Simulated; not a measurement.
Lu3HfBe4 under compression: one row to predict

It was reached by relaxing an invented guess, and it needn't be the stable form of this composition.

These are results of DFT PBE, scalar-relativistic, plane waves, PAW, not measurements. The final run on the 8-atom cell used 420 eV, a Γ-centred 8×8×8 mesh, 0.10 eV smearing and no spin polarisation.

```
Lu Hf Be
1.0
    -3.26008    3.26008    3.26008
     3.26008   -3.26008    3.26008
     3.26008    3.26008   -3.26008
Lu Hf Be
3 1 4
Direct
  0.00000 0.50000 0.50000
  0.50000 0.00000 0.50000
  0.50000 0.50000 0.00000
  0.00000 0.00000 0.00000
  0.50000 0.50000 0.50000
  0.00000 0.00000 0.50000
  0.00000 0.50000 0.00000
  0.50000 0.00000 0.00000
```

The cell was set to several volumes, with shape and atoms relaxed at each where symmetry leaves them free. Pressure is positive in compression, and energies count from the lowest row. No row has a gap on its mesh.

| row | V (Å³/atom) | P (GPa) | ΔE (meV/atom) |
| --- | --- | --- | --- |
| 1 | 15.245 | 12.69 | 75.3 |
| 2 | 15.765 | 8.88 | 40.4 |
| 3 | 16.285 | ? | ? |
| 4 | 16.805 | 2.58 | 4.0 |
| 5 | 17.324 | -0.01 | 0.0 |
| 6 | 17.844 | -2.28 | 3.8 |
| 7 | 18.364 | -4.26 | 14.6 |
| 8 | 19.057 | -6.53 | 38.1 |

Question: Find B = −V·ΔP/ΔV from rows 4 and 6 and from rows 1 and 2, and from the two its slope B′ and its value B0 at zero pressure.

Answer: Rows 4 and 6 give −(16.805 + 17.844)/2 × (-2.28 − (2.58))/(17.844 − 16.805) = 81.0 GPa at a mean pressure of 0.15 GPa. Rows 1 and 2 give −(15.245 + 15.765)/2 × (8.88 − (12.69))/(15.765 − 15.245) = 113.6 GPa at a mean pressure of 10.79 GPa. So B′ = (113.6 − 81.0)/(10.79 − (0.15)) = 3.06 and B0 = 81.0 − 3.06 × (0.15) = 80.5 GPa. A third-order Birch–Murnaghan fit to all the energies gives B0 = 80.7 GPa and B′ = 3.4.

Question: Estimate the pressure and energy of row 3.

Answer: From row 5, V0 = 17.324 × (1 + (-0.01)/80.5) = 17.322 Å³/atom. Murnaghan's form P = (B0/B′)·[(V0/V)^B′ − 1] gives (80.5/3.06) × [(17.322/16.285)^3.06 − 1] = 5.47 GPa; the computed pressure is 5.53 GPa, so the estimate is off by -0.06 GPa. The work of compression from row 4, with the mean of the two pressures, gives ΔE = 4.0 + (5.47 + 2.58)/2 × (16.805 − 16.285)/160.2 × 1000 = 17.1 meV/atom (1 eV/Å³ = 160.2 GPa); the computed value is 17.1 meV/atom.

These runs have no spin–orbit coupling, which can matter for Hf. All volumes keep the k mesh of the relaxed cell. A structure relaxed within its symmetry needn't be a true minimum.

Wall-clock times with 8 atoms in the input, where recorded: PBE single point (7 runs), 32 to 60 s each; PBE cell relaxation (2 runs), 68 s to 3.3 min each. They ran on one thread of Intel Xeon at 2.5 GHz (Skylake/Cascade Lake). Launch command: `dft run input.yaml --threads 1 --pin off --max-ram 2560MiB --backend cpu --events-out ev --progress --plain --runs-dir out`. Each time covers all that its run computed. The hosts were shared, and the program was a development build.
